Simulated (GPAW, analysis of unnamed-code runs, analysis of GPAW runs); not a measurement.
**Ga-H pair in Si: local vibrational mode, PBE (GPAW)**

How near does this set-up come to the measured local vibrational mode? Subject: Ga-H pair in Si. Set-up: PBE, LCAO dzp, h 0.18, 64-site cell, PBE lattice, k: the zone centre alone. The model is a cell of 64 host atoms with Ga put on another atom's site and H put in between. The frequencies come from force constants among the defect atom and its neighbours, with the masses of the isotopes named. An atomic-orbital basis is far cheaper than plane waves.

What was measured. Si-H stretch, 1H: 2171 cm⁻¹, by IR absorption (quoted in “Local vibrational modes of impurities in silicon”, 2008, M.D. McCluskey, quoting earlier work (1987)). The runs below try to reproduce this.

Program: GPAW 26.7.0. Level of theory: GPAW LCAO dzp PAW DFT, PBE; relaxation of all atoms of a defect supercell. Results are calculated unless marked as measured.

### Step 1. Starting point

The cell holds 65 atoms: 63 Si, 1 Ga and 1 H. Cell: a = 10.950 Å, b = 10.950 Å, c = 10.950 Å, α = 90.0°, β = 90.0°, γ = 90.0°. It derives from Si (space group Fd-3m). Nearest the centre at fractional (0.346, 0.346, 0.346): H65 at 0.56 Å, Ga8 at 1.01 Å, Si4 at 2.05 Å, Si49 at 2.61 Å, Si42 at 2.61 Å, Si27 at 2.62 Å, Si5 at 3.42 Å, Si6 at 3.43 Å.

The host's primitive cell comes from a first run (GPAW LCAO dzp PAW DFT, PBE; relaxation of cell and atoms of a defect-free cell): vectors of 3.871, 3.871 and 3.871 Å. That is 20.51 Å³ an atom, 2.4 % over the diffraction cell's volume. The supercell is built on it.

### Step 2. Relaxation, charge 0

Every later number rests on the structure around the defect, so the atoms are relaxed at the host's lattice first.

The input, run.py:

```python
import numpy as np
from ase.io import read, write
from ase.parallel import parprint, world
from gpaw import GPAW
from ase.optimize import BFGS

atoms = read('POSCAR')
calc = GPAW(mode='lcao',
            h=0.18,
            basis='dzp',
            xc='PBE',
            kpts={'size': (1, 1, 1), 'gamma': True},
            occupations={'name': 'fermi-dirac', 'width': 0.01},
            nbands=136,
            convergence={'density': 1e-05, 'forces': 0.001},
            maxiter=150,
            symmetry='off',
            txt='gpaw.txt')
atoms.calc = calc
opt = BFGS(atoms, trajectory='relax.traj', logfile='-')
done = opt.run(fmax=0.01, steps=80)
parprint('Converged:', done)
energy = atoms.get_potential_energy()
forces = atoms.get_forces()
parprint(f'Energy: {energy:.6f} eV, largest force {np.linalg.norm(forces, axis=1).max():.4f} eV/A')
calc.write('gs.gpw')
write('final.xyz', atoms)
for s in range(calc.get_number_of_spins()):
    parprint('Levels (eV), spin', s, calc.get_eigenvalues(kpt=0, spin=s)[-16:].round(3))
```

The input, POSCAR:

```
Si Ga Si H 
 1.0000000000000000
    10.9496899409217718    0.0000000000000009    0.0000000000000000
    -0.0000000000000036   10.9496899409217754    0.0000000000000000
     0.0000000000000000    0.0000000000000009   10.9496899409217718
 Si  Ga  Si  H  
   7   1  56   1
Direct
 -0.0005024346957724  0.0015924748845276  0.2507401469558151
  0.0003367435303213  0.2491007010885614 -0.0015537362138286
  0.2494113047220881  0.0013177992823105 -0.0011194084975716
  0.2380833590280716  0.2380747483598155  0.2372381263165090
  0.1261432025576494  0.1255361982014848  0.3736802226151456
  0.1261050880746913  0.3744561304888244  0.1236512158085007
  0.3734685024384723  0.1241852640981096  0.1244282025847178
  0.3973321386175310  0.3990585283655277  0.3998586545978256
  0.0015303601803248 -0.0003659365780012  0.7509275358564375
 -0.0008719965284388  0.2511033399169821  0.4988344550324919
  0.2517043375203769 -0.0003999676657435  0.5005210507426471
  0.2484174259981740  0.2505298492807424  0.7492577395956636
  0.1251641900420738  0.1233592943970173  0.8742142782506533
  0.1236303794668098  0.3758117319006753  0.6258952451353638
  0.3767218866995800  0.1251912009823300  0.6255786036309887
  0.3752074949533925  0.3736852060360928  0.8737492024336285
  0.0016350882330811  0.4999778777209030  0.2491862244939804
 -0.0008612211078729  0.7486709874241663  0.0009100854160731
  0.2502440138582560  0.5013591062460087  0.0011956264844823
  0.2485417287913644  0.7489268113264940  0.2502407113637329
  0.1239664030953648  0.6237666395175862  0.3758641363377948
  0.1267385999186036  0.8755337033504529  0.1248306935103894
  0.3754532300283729  0.6267643548557845  0.1251336720337875
  0.3736898212853753  0.8761844573338911  0.3754655378575443
  0.0002201919400545  0.5018004454567183  0.7497851836988028
  0.0017614025198055  0.7504807125154822  0.5000511022664168
  0.2508394780512895  0.5004439140689214  0.5015602731111267
  0.2513928244542714  0.7510682494014969  0.7505050927073262
  0.1238839829113905  0.6252135244809931  0.8735699143245108
  0.1243156125051905  0.8766712281558602  0.6247264249795211
  0.3767573302056029  0.6250413927784768  0.6254962971817412
  0.3761209980919607  0.8739467326439021  0.8740150007123801
  0.4986040179424495 -0.0009116311220634  0.2492540824876222
  0.4990340516089077  0.2508086700450898  0.0013225846975758
  0.7485934569299365  0.0010533555196763  0.0004983088106821
  0.7492615665594736  0.2510370027613569  0.2486902010654133
  0.6234785518052490  0.1251805266519439  0.3740055969615707
  0.6256201142334737  0.3754544247183301  0.1266568616088154
  0.8768216889936273  0.1251156523199213  0.1250656303490150
  0.8737001893376888  0.3738592731464283  0.3755877640357969
  0.5005574169900503  0.0011431227865604  0.7513110270862227
  0.4993501396504914  0.2483010340976014  0.4998343890062262
  0.7508587431502552 -0.0016109466683109  0.4999396416615785
  0.7507136436986577  0.2515410072420019  0.7506724914160606
  0.6232132384997998  0.1251550161107132  0.8753459561301978
  0.6248706287186532  0.3740338681928405  0.6234553045067063
  0.8758270524106400  0.1261263349620641  0.6238237402615758
  0.8754994237375497  0.3760510228666158  0.8735921080568911
  0.5011708347346252  0.4986215270479352  0.2502553256534698
  0.4983462767408969  0.7494675272107024 -0.0005638284476287
  0.7497014416785379  0.4997212783677435 -0.0017802831038063
  0.7487027011437071  0.7504215589858027  0.2487852841151332
  0.6246444916575102  0.6267718602515596  0.3747347485655632
  0.6268034855271533  0.8749216507956390  0.1252784509778852
  0.8745713266506924  0.6232245071320911  0.1250098068995956
  0.8753444821049423  0.8732747887112262  0.3754911318983360
  0.5016395732397970  0.5006484702575854  0.7495230091224461
  0.4992798771492217  0.7493580098386833  0.5015509689488317
  0.7489588524057060  0.4988646427292810  0.4990185696118642
  0.7491480183280240  0.7483918042078210  0.7501551267858325
  0.6251089563267888  0.6259383257128531  0.8734367002924730
  0.6249625543674432  0.8767127332174213  0.6256335427864127
  0.8759368355166538  0.6239189753719417  0.6261357632506840
  0.8757538710117511  0.8736374184072652  0.8740453890379981
  0.3172006380120548  0.3149487288642037  0.3157134110150128
```

Command:

```bash
OMP_NUM_THREADS=1 mpirun -n 4 gpaw python run.py > stdout
```

The log of the run:

```text
__  _  _
 | _ |_)|_||  |
 |__||  | ||/\| - 26.7.0

Input parameters:
  mode=LCAO(),
  basis={'default': 'dzp'},
  convergence={'density': 1e-05, 'forces': 0.001},
  h=0.18,
  kpts=MonkhorstPack(size=(1, 1, 1), gamma=True),
  maxiter=150,
  nbands=136,
  occupations=Occupations(name='fermi-dirac', width=0.01),
  symmetry=Symmetry(point_group=False, time_reversal=False),
  xc=XC(name='PBE')

                       Si           Si
              Si            Si
                   Si           Si
                Si Si        Si  Si
          Si            Si
           Si  Si    Si Si   Si   Si
            SSi          SSi
       Si        Si Si Si     Si    Si
              Si  Si        Si Si
         Si       SiGaSi        Si
              SiSi         SiSi  Si
          SSi     H     Si
            Si       Si  Si  Si   Si
             SiSi         Si
       Si        Si Si        Si
                  Si           Si
         Si           Si
              Si           Si

Atoms  # Å, Bohr magnetons
|    | symbol |         x |         y |         z |    initial magnetic moments |
|----|--------|-----------|-----------|-----------|-----------------------------|
|  0 |     Si | -0.005502 |  0.017437 |  2.745527 | ( 0.0000,  0.0000,  0.0000) |
|  1 |     Si |  0.003687 |  2.727575 | -0.017013 | ( 0.0000,  0.0000,  0.0000) |
|  2 |     Si |  2.730976 |  0.014429 | -0.012257 | ( 0.0000,  0.0000,  0.0000) |
|  3 |     Si |  2.606939 |  2.606845 |  2.597684 | ( 0.0000,  0.0000,  0.0000) |
|  4 |     Si |  1.381229 |  1.374582 |  4.091683 | ( 0.0000,  0.0000,  0.0000) |
|  5 |     Si |  1.380812 |  4.100179 |  1.353942 | ( 0.0000,  0.0000,  0.0000) |
|  6 |     Si |  4.089364 |  1.359790 |  1.362450 | ( 0.0000,  0.0000,  0.0000) |
|  7 |     Ga |  4.350664 |  4.369567 |  4.378328 | ( 0.0000,  0.0000,  0.0000) |
|  8 |     Si |  0.016757 | -0.004007 |  8.222424 | ( 0.0000,  0.0000,  0.0000) |
|  9 |     Si | -0.009548 |  2.749504 |  5.462083 | ( 0.0000,  0.0000,  0.0000) |
| 10 |     Si |  2.756084 | -0.004380 |  5.480550 | ( 0.0000,  0.0000,  0.0000) |
| 11 |     Si |  2.720094 |  2.743224 |  8.204140 | ( 0.0000,  0.0000,  0.0000) |
| 12 |     Si |  1.370509 |  1.350746 |  9.572375 | ( 0.0000,  0.0000,  0.0000) |
| 13 |     Si |  1.353714 |  4.115022 |  6.853359 | ( 0.0000,  0.0000,  0.0000) |
| 14 |     Si |  4.124988 |  1.370805 |  6.849892 | ( 0.0000,  0.0000,  0.0000) |
| 15 |     Si |  4.108406 |  4.091737 |  9.567283 | ( 0.0000,  0.0000,  0.0000) |
| 16 |     Si |  0.017904 |  5.474603 |  2.728512 | ( 0.0000,  0.0000,  0.0000) |
[...]
| 64 |      H |  3.473249 |  3.448591 |  3.456964 | ( 0.0000,  0.0000,  0.0000) |

Unit cell  # Å
| periodic |         x |         y |         z |   lengths |    angles |
|----------|-----------|-----------|-----------|-----------|-----------|
|      yes | 10.949690 |  0.000000 |  0.000000 | 10.949690 | 90.000000 |
|      yes | -0.000000 | 10.949690 |  0.000000 | 10.949690 | 90.000000 |
|      yes |  0.000000 |  0.000000 | 10.949690 | 10.949690 | 90.000000 |

Number of symmetries: 1
Symmetry operations  # r_c * U_cc + t_c -> r_c
|   | kind |            matrix            |
|---|------|------------------------------|
| 0 |  E   |  1, 0, 0,  0, 1, 0,  0, 0, 1 |

BZ-sampling:
  Number of BZ points: 1
  Number of IBZ points: 1

  Monkhorst-Pack size: [1, 1, 1]
  Monkhorst-Pack shift: [0, 0, 0]

K-points  # in reciprocal-cell coordinates
|   |                                coordinates |     weight |
|---|--------------------------------------------|------------|
| 0 | (  0.00000000,   0.00000000,   0.00000000) | 1.00000000 |

basis functions: 837
Spin-components: 1 (collinear spins)
Bands:           136
Projectors:      323
Spin-degeneracy: 2
Datatype:        <class 'float'>

Density:
  Valence electrons: 256.0
  Components: 1
  Grid points: [60 60 60]
  Charge: 0.0  # |e|

Potential:
  Grid points: [60 60 60]

species:
  Si:
    name:    Silicon
    Z:       14.0
    valence: 4
    core:    10
    charge:  0.0  # [|e|]
    compensation charges:
      type: gauss
      rc: 0.33  # [Å]
      lmax: 2
    cutoffs:
      filter: 1.86  # [Å]
      core: 2.06  # [Å]
    projectors
    | kind |    occ | energy [eV] | rcut [Å] |
    |------|--------|-------------|----------|
    |   3s |  2.000 |     -10.812 |    1.058 |
    |   3p |  2.000 |      -4.081 |    1.058 |
    |    s |        |      16.399 |    1.058 |
    |    p |        |      23.130 |    1.058 |
    |    d |        |       0.000 |    1.058 |

    LCAO basis set for Si:
      Name: dzp
      File: <dir>
      Number of radial functions: 5
      Number of spherical harmonics: 13
        l=0, rc=6.8594 Bohr: 3s-sz confined orbital
        l=1, rc=9.0625 Bohr: 3p-sz confined orbital
        l=0, rc=3.8906 Bohr: 3s-dz split-valence wave
        l=1, rc=5.2344 Bohr: 3p-dz split-valence wave
        l=2, rc=9.0625 Bohr: d-type Gaussian polarization
      Number of RI-basis functions 0

  Ga:
    name:    Gallium
    Z:       31.0
    valence: 3
    core:    28
    charge:  0.0  # [|e|]
    compensation charges:
      type: gauss
      rc: 0.37  # [Å]
      lmax: 2
    cutoffs:
      filter: 2.06  # [Å]
      core: 4.17  # [Å]
    projectors
    | kind |    occ | energy [eV] | rcut [Å] |
    |------|--------|-------------|----------|
    |   4s |  2.000 |      -8.945 |    1.164 |
    |   4p |  1.000 |      -2.580 |    1.164 |
    |    s |        |      18.266 |    1.164 |
    |    p |        |      24.631 |    1.164 |
    |    d |        |       0.000 |    1.164 |

    LCAO basis set for Ga:
      Name: dzp
      File: <dir>
      Number of radial functions: 5
      Number of spherical harmonics: 13
        l=0, rc=7.2656 Bohr: 4s-sz confined orbital
        l=1, rc=10.3438 Bohr: 4p-sz confined orbital
        l=0, rc=4.1406 Bohr: 4s-dz split-valence wave
        l=1, rc=6.0938 Bohr: 4p-dz split-valence wave
        l=2, rc=10.3438 Bohr: d-type Gaussian polarization
      Number of RI-basis functions 0

  H:
    name:    Hydrogen
    Z:       1.0
    valence: 1
    core:    0
    charge:  0.0  # [|e|]
    compensation charges:
      type: gauss
      rc: 0.15  # [Å]
      lmax: 2
    cutoffs:
      filter: 0.85  # [Å]
      core: 0.53  # [Å]
    projectors
    | kind |    occ | energy [eV] | rcut [Å] |
    |------|--------|-------------|----------|
    |   1s |  1.000 |      -6.494 |    0.476 |
    |    s |        |      20.717 |    0.476 |
    |    p |        |       0.000 |    0.476 |

    LCAO basis set for H:
      Name: dzp
      File: <dir>
[...]
Si Si        Si  Si
[...]
Si  Si    Si Si   Si   Si
            SSi          SSi
       Si        Si Si Si     Si    Si
              Si  Si        Si Si
         Si        SGaSi        Si
              SiSi         SiSi  Si
          SSi    H      SSi
            Si       Si  Si  Si   Si
             SiSi         Si
       Si        Si Si        Si
[...]
Si           Si

Atoms  # Å, Bohr magnetons
|    | symbol |         x |         y |         z |    initial magnetic moments |
|----|--------|-----------|-----------|-----------|-----------------------------|
[...]
|  7 |     Ga |  4.431465 |  4.433530 |  4.432750 | ( 0.0000,  0.0000,  0.0000) |
[...]
| 64 |      H |  3.426389 |  3.392105 |  3.386581 | ( 0.0000,  0.0000,  0.0000) |

Unit cell  # Å
| periodic |         x |         y |         z |   lengths |    angles |
|----------|-----------|-----------|-----------|-----------|-----------|
|      yes | 10.949690 |  0.000000 |  0.000000 | 10.949690 | 90.000000 |
|      yes | -0.000000 | 10.949690 |  0.000000 | 10.949690 | 90.000000 |
|      yes |  0.000000 |  0.000000 | 10.949690 | 10.949690 | 90.000000 |

Initialization done in: 2.149 s

convergence criteria:
- Maximum integral of absolute [dens]ity change: 1e-05 electrons / valence electron
- Maximum change in the atomic [forces] across last 2 cycles: 0.001 eV/Ang OR
Maximum error relative to the maximum force is below inf
- Maximum [total energy] change in last 3 cyles: 0.0005 eV / valence electron
- Maximum integral of absolute [eigenst]ate change: 4e-08 eV^2 / valence electron
maximum number of iterations: 150

SCF iterations
|iter     | |      energy | eigst |  dens |force |
|---------|-|-------------|-------|-------|------|
|iter:   1| | -332.678740c|      c|       |      |
|iter:   2| | -332.678739c|      c| -4.21 |      |
|iter:   3| | -332.678735c|      c| -4.27 |      |
|iter:   4| | -332.678735c|      c| -4.70 |      |
|iter:   5| | -332.678735c|      c| -4.97 |      |
|iter:   6| | -332.678735c|      c| -5.23c|-2.13 |
|iter:   7| | -332.678735c|      c| -5.89c|-4.00c|

Converged in 7 steps
SCF loop duration: 38.583 s (5.512 s/step)
Energy contributions relative to reference atoms: (reference = -549736.849455)

Energy contributions:
  Kinetic:         446.862408
  Coulomb:        -383.262856
  Zero:             -0.640478
  External:          0.000000
  Xc:             -395.637809
  Entropy:          -0.000000
  Spinorbit:         0.000000
  ----------------------------
  Free energy:    -332.678735
  Extrapolated:   -332.678735

dipole moment: (187.670703, 140.250587, 187.109215)  # |e|*Ang

Fermi level: 5.439
Eigenvalues  # (at kpt = [0.000, 0.000, 0.000])
| band index |      eig [eV] | occ [0-2] |
|------------|---------------|-----------|
[...]
|        ... |               |           |
[...]
Gap: 0.648 eV
Transition (v -> c):
  (s=0, k=0, n=127, [0.00, 0.00, 0.00]) -> (s=0, k=0, n=128, [0.00, 0.00, 0.00])
No difference between direct/indirect transitions

Forces  # eV/Ang
|        x |        y |        z |
|----------|----------|----------|
[...]
Si           Si
              Si            Si
                   Si           Si
                Si Si        Si  Si
          Si            Si
           Si  Si    Si Si   Si   Si
            SSi          SSi
       Si        Si Si Si     Si    Si
              Si  Si        Si Si
         Si        SGaSi        Si
              SiSi         SiSi  Si
          SSi    H      SSi
            Si       Si  Si  Si   Si
             SiSi         Si
       Si        Si Si        Si
                  Si           Si
         Si           Si
              Si           Si

Atoms  # Å, Bohr magnetons
|    | symbol |         x |         y |         z |    initial magnetic moments |
|----|--------|-----------|-----------|-----------|-----------------------------|
[...]
|  7 |     Ga |  4.431328 |  4.433674 |  4.432631 | ( 0.0000,  0.0000,  0.0000) |
[...]
| 56 |     Si |  5.475600 |  5.475908 |  8.204454 | ( 0.0000,  0.0000,  0.0000) |
| 57 |     Si |  5.475556 |  8.209838 |  5.476147 | ( 0.0000,  0.0000,  0.0000) |
| 58 |     Si |  8.208061 |  5.478327 |  5.474425 | ( 0.0000,  0.0000,  0.0000) |
| 59 |     Si |  8.211518 |  8.212840 |  8.209667 | ( 0.0000,  0.0000,  0.0000) |
| 60 |     Si |  6.842030 |  6.841403 |  9.576040 | ( 0.0000,  0.0000,  0.0000) |
| 61 |     Si |  6.841359 |  9.582169 |  6.841683 | ( 0.0000,  0.0000,  0.0000) |
| 62 |     Si |  9.580469 |  6.843687 |  6.840523 | ( 0.0000,  0.0000,  0.0000) |
| 63 |     Si |  9.581271 |  9.582578 |  9.578678 | ( 0.0000,  0.0000,  0.0000) |
| 64 |      H |  3.426840 |  3.392049 |  3.386276 | ( 0.0000,  0.0000,  0.0000) |

Unit cell  # Å
| periodic |         x |         y |         z |   lengths |    angles |
|----------|-----------|-----------|-----------|-----------|-----------|
|      yes | 10.949690 |  0.000000 |  0.000000 | 10.949690 | 90.000000 |
|      yes | -0.000000 | 10.949690 |  0.000000 | 10.949690 | 90.000000 |
|      yes |  0.000000 |  0.000000 | 10.949690 | 10.949690 | 90.000000 |

Initialization done in: 2.127 s

convergence criteria:
- Maximum integral of absolute [dens]ity change: 1e-05 electrons / valence electron
- Maximum change in the atomic [forces] across last 2 cycles: 0.001 eV/Ang OR
Maximum error relative to the maximum force is below inf
- Maximum [total energy] change in last 3 cyles: 0.0005 eV / valence electron
- Maximum integral of absolute [eigenst]ate change: 4e-08 eV^2 / valence electron
maximum number of iterations: 150

SCF iterations
|iter     | |      energy | eigst |  dens |force |
|---------|-|-------------|-------|-------|------|
|iter:   1| | -332.678776c|      c|       |      |
|iter:   2| | -332.678775c|      c| -4.34 |      |
|iter:   3| | -332.678773c|      c| -4.39 |      |
|iter:   4| | -332.678773c|      c| -4.82 |      |
|iter:   5| | -332.678773c|      c| -5.13c|-1.85 |
|iter:   6| | -332.678773c|      c| -5.31c|-3.47c|

Converged in 6 steps
SCF loop duration: 34.807 s (5.801 s/step)
Energy contributions relative to reference atoms: (reference = -549736.849455)

Energy contributions:
  Kinetic:         446.862034
  Coulomb:        -383.261378
  Zero:             -0.640528
  External:          0.000000
  Xc:             -395.638902
  Entropy:          -0.000000
  Spinorbit:         0.000000
  ----------------------------
  Free energy:    -332.678773
  Extrapolated:   -332.678773

dipole moment: (187.666371, 140.253542, 187.093915)  # |e|*Ang

Fermi level: 5.439
Eigenvalues  # (at kpt = [0.000, 0.000, 0.000])
| band index |      eig [eV] | occ [0-2] |
|------------|---------------|-----------|
[...]
|        ... |               |           |
[...]
|        128 |         5.819 |     0.000 |
|        129 |         5.838 |     0.000 |
|        130 |         5.953 |     0.000 |
|        131 |         5.953 |     0.000 |
|        132 |         5.977 |     0.000 |
|        133 |         5.977 |     0.000 |
|        134 |         6.222 |     0.000 |
|        135 |         6.306 |     0.000 |

Gap: 0.648 eV
Transition (v -> c):
  (s=0, k=0, n=127, [0.00, 0.00, 0.00]) -> (s=0, k=0, n=128, [0.00, 0.00, 0.00])
No difference between direct/indirect transitions

Forces  # eV/Ang
|        x |        y |        z |
|----------|----------|----------|
[...]
|  0.00149 | -0.00139 | -0.00221 |  # Si  57
|  0.00054 |  0.00129 |  0.00009 |  # Si  58
|  0.00672 |  0.00676 |  0.00235 |  # Si  59
|  0.00167 |  0.00553 | -0.00049 |  # Si  60
|  0.00374 | -0.00234 |  0.00049 |  # Si  61
| -0.00275 |  0.00311 |  0.00009 |  # Si  62
| -0.00389 | -0.00323 | -0.00065 |  # Si  63
|  0.00360 | -0.00424 | -0.00470 |  # H   64

# Writing to gs.gpw (mode='')
```

Wall time 19 min (4 MPI ranks of Arm Neoverse V2, shared host); peak memory 2.4 GiB; 76 min of CPU time.

(Part 1 of 2 ends here.)

[Logs are printed without paths, hosts, clocks, repeated set-up lines and the standing remarks that a program may print on its own settings, such as how far it seeks lower states.]

[Hosts, paths, dates, database ids (printed as entryN), source tags and the programs' standing remarks are cut or masked in the printed files.]

[For some hosts the program warned that the k-mesh of the response run may be too coarse for force constants and the static dielectric constant; such warnings are not shown here.]
